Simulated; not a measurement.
The calculation used DFT PBE, scalar-relativistic, plane waves, PAW. All cells share a 420 eV cutoff and Γ-centred k meshes spaced at most about 0.3 Å⁻¹ (about 0.25 or finer for metals, 2π included). Spin is collinear in cells that carry moments; the others ran without spin or lost their moments.

Temperature and zero-point effects are left out.

Question: Order these relaxed structures of Ca2TaO2 by energy, lowest first, with the energy over the lowest of them.
A.
(parallel moments up to 0.6 μB)
```
CELL_PARAMETERS angstrom
6.63062 0.00000 0.00000
0.00000 6.63062 0.00000
0.00000 0.00000 3.29028
ATOMIC_POSITIONS crystal
Ca 0.15249 0.65249 0.50000
Ca 0.34751 0.15249 0.50000
Ca 0.84751 0.34751 0.50000
Ca 0.65249 0.84751 0.50000
Ta 0.00000 0.00000 0.00000
Ta 0.50000 0.50000 0.00000
O 0.33152 0.83152 0.00000
O 0.16848 0.33152 0.00000
O 0.66848 0.16848 0.00000
O 0.83152 0.66848 0.00000
```

B.
(no moments)
```
CELL_PARAMETERS angstrom
3.91792 0.00000 0.00000
0.00000 4.03648 0.00000
0.00000 0.00000 8.58314
ATOMIC_POSITIONS crystal
Ca 0.00000 0.00000 0.21468
Ca 0.00000 0.00000 0.78532
Ta 0.00000 0.50000 0.50000
O 0.00000 0.00000 0.50000
O 0.50000 0.50000 0.50000
```

C.
(no moments)
```
CELL_PARAMETERS angstrom
-2.01921 2.01921 5.91553
2.01921 -2.01921 5.91553
2.01921 2.01921 -5.91553
ATOMIC_POSITIONS crystal
Ca 0.35605 0.35605 0.00000
Ca 0.64395 0.64395 0.00000
Ta 0.00000 0.00000 0.00000
O 0.50000 0.00000 0.50000
O 0.00000 0.50000 0.50000
```

Answer: C (0 meV/atom), B (356 meV/atom), A (526 meV/atom). Forms: C I4/mmm; B Pmmm; A P4/mbm. Counting O atoms around Ca and Ta (those within 1.25 times the shortest such distance or 1.15 times the sum of covalent radii, 1.27 where that leaves under three; a plus sign parts nearer from farther groups): C has Ca 4, Ta 4; B has Ca 1, Ta 4; A has Ca 2+4, Ta 4. All come from invented guesses.

These runs have no spin–orbit coupling, which can matter for Ta. In I4/mmm, Pmmm an odd number of electrons in the primitive cell allows no gap without spin; a larger cell or a magnetic state could open one. A magnetic state wasn't ruled out in cells without spin, among them I4/mmm, Pmmm. Another magnetic order may lie lower. Cells relaxed within their symmetry can be saddle points. Some types were kept out of the candidates beforehand, so the set may lack a known form.
